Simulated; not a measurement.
## LaCBrN2: settings compared

input.yaml:

```yaml
crystal:
  lattice:
    - [5.411902, 0.0, 0.0]
    - [0.0, 4.092127, 0.0]
    - [-1.428747, 0.0, 7.525432]
  atoms:
    - { symbol: La, position: [0.82426, 0.25, 0.26333] }
    - { symbol: La, position: [0.17574, 0.75, 0.73667] }
    - { symbol: C, position: [0.6521, 0.25, 0.6412] }
    - { symbol: C, position: [0.3479, 0.75, 0.3588] }
    - { symbol: "N", position: [0.5671, 0.75, 0.3405] }
    - { symbol: "N", position: [0.4329, 0.25, 0.6595] }
    - { symbol: Br, position: [0.74424, 0.75, 0.95653] }
    - { symbol: Br, position: [0.25576, 0.25, 0.04347] }
    - { symbol: "N", position: [0.1213, 0.75, 0.3814] }
    - { symbol: "N", position: [0.8787, 0.25, 0.6186] }
  symmetry: { tolerance: 0.0003 }
kpoints:
  mp_grid: { grid: [4, 5, 3], shift: [0, 0, 0] }
magnetization:
  spin_polarized: false
scf:
  occupations: { method: fermi_dirac }
hamiltonian:
  pseudopotentials: { kind: paw }
  xc: r2scan
basis:
  ecutwfc: 500
output:
  forces: true
  stress: true
  eigenvalues: true
```

Run with:

```bash
dft run input.yaml --threads 1 --pin off --max-ram 2560MiB --backend cpu --events-out ev --progress --plain --runs-dir out
```

Origin of the cell: a known structure type with other elements, at an estimated volume, so it need not be a known compound.

The smearing width isn't typed, so it takes its default of 0.1 eV.

Output of this run (shortened):

```
SCF iter   1: F=—  HF=-20170.587779 eV  Δρ=9.48e-3  dr2=1.87e-1  dr2_τ=9.75e-1
SCF iter   2: F=—  HF=-20170.690317 eV  Δρ=4.78e-3  dr2=3.40e-2  dr2_τ=3.37e-3
SCF iter   3: F=—  HF=-20170.682917 eV  Δρ=1.32e-3  dr2=2.48e-3  dr2_τ=6.60e-4
SCF iter   4: F=—  HF=-20170.683126 eV  Δρ=4.63e-4  dr2=2.50e-4  dr2_τ=3.41e-5
SCF iter   5: F=—  HF=-20170.683233 eV  Δρ=8.69e-5  dr2=1.54e-5  dr2_τ=6.18e-7
SCF iter   6: F=—  HF=-20170.683164 eV  Δρ=2.72e-5  dr2=1.41e-6  dr2_τ=1.30e-7
SCF iter   7: F=—  HF=-20170.683164 eV  Δρ=1.27e-5  dr2=2.65e-7  dr2_τ=3.65e-8
SCF iter   8: F=-20170.683164 eV  HF=-20170.683164 eV  Δρ=4.00e-6  dr2=2.61e-8  dr2_τ=4.96e-9
SCF 1 converged in 8 iterations: F = -20170.683164 eV  dr2 = 2.61e-8
SCF converged after 8 iterations
Free energy (F): -20170.683164 eV
Harris-Foulkes:  -20170.683164 eV  (|F-HF|=1.02e-8)
Internal energy: -20170.683164 eV  (E = F + TS)
E sigma→0 (E₀):  -20170.683164 eV
Entropy (-TS):   -0.000000 eV (-0.000 meV/atom)
Fermi energy:    8.989028 eV
--- Per-component energies (eV) ---
  E_band       = -159.397573
  E_kinetic    = 1350.106253
  E_local      = -2268.423257  (includes V_loc(G=0)·N_el)
  E_nonlocal   = 567.492448
  E_hartree    = 696.888608
  E_xc         = -1097.636342
  E_vxc        = -1017.143410  (∫ρ·V_xc dr)
  E_paw        = -16133.682735  (= ΣΔE_a)
  E_vpaw       = -240.321817  (= ΣTr[D̂ρ^β])
  E_aug_tail   = 0.000078  (compensation charges beyond the density's cutoff)
  E_vtau       = 55.114020  (kinetic-family band-sum trace: ∫τ·v_τ [+ j·A + Jᵃ·Aᵃ] dr)
  E_ewald      = -3285.081047
  E_core_change = -0.347168  (= ΣΔE_core)
  E_smearing   = -0.000000  (= −TS)
  Σ components = -20170.683164   (vs F -20170.683164, Δ=0.00e0)
--- Forces (eV/Å), atoms counted from 1 ---
  atom   1  La    -0.103914     0.000000     1.057691
[… 4 lines left out …]
  atom   6  N      0.852302     0.000000    -0.108223
  atom   7  Br    -0.130025     0.000000    -0.226822
  atom   8  Br     0.130025     0.000000     0.226822
  atom   9  N      1.830545     0.000000    -0.242550
  atom  10  N     -1.830545     0.000000     0.242550
  max |Σ_I F_I| component: 2.22e-16 eV/Å
--- Stress (GPa, compression-positive) ---
       -5.120016       0.000000       0.885958
        0.000000       0.770447       0.000000
        0.885958       0.000000       2.715344
  P = ⅓ Tr σ = -0.5447 GPa (-5.447 kbar)
```

The same input was run again with these changes:

1. `scf.occupations.method` fermi_dirac → gaussian; `scf.occupations.width` default → 0.3
2. `total_charge` default → -1; `hamiltonian.dispersion` default → d4; typed moments: none
3. `scf.convergence.dr2_threshold` default → 1.0e-06; `hamiltonian.hubbard` default → { sites: [{ species: La, l: f, u_eff: 3.0 }], double_counting: amf }
4. `hamiltonian.hubbard` default → { sites: [{ species: La, l: f, u_eff: 5.0 }], double_counting: fll }; `crystal.symmetry` { tolerance: 0.0003 } → { detect: false }

```json
{"run": "base", "end": "converged", "SCF iterations": "8", "P (GPa)": "-0.54", "max force component (eV/Å)": "1.831", "moment (μB)": "–", "ΔE(σ→0) (meV/atom)": "0"}
{"run": "1", "end": "converged", "SCF iterations": "8", "P (GPa)": "-0.54", "max force component (eV/Å)": "1.831", "moment (μB)": "–", "ΔE(σ→0) (meV/atom)": "0.00"}
{"run": "2", "end": "converged", "SCF iterations": "10", "P (GPa)": "–", "max force component (eV/Å)": "1.873", "moment (μB)": "–", "ΔE(σ→0) (meV/atom)": "–"}
{"run": "3", "end": "converged", "SCF iterations": "9", "P (GPa)": "-0.55", "max force component (eV/Å)": "1.830", "moment (μB)": "–", "ΔE(σ→0) (meV/atom)": "–"}
{"run": "4", "end": "converged", "SCF iterations": "9", "P (GPa)": "0.45", "max force component (eV/Å)": "1.908", "moment (μB)": "–", "ΔE(σ→0) (meV/atom)": "–"}
```

Energies are compared only where functional, datasets, charge and starting cell are the same.

Caveats of the base run: no spin-orbit coupling, though heavy elements are present.

Run 1: wide smearing.
Run 2: charged cell with a uniform background, whose pressure depends on convention; no moments, though an odd count or open d shells may carry them; the k mesh is coarse if the cell is a metal.
Run 3: the SCF threshold is loose for forces.

The base run took 26 s on 1 thread of Arm Neoverse V1, on a shared host, peak memory 0.78 GiB, from the program's own first density.
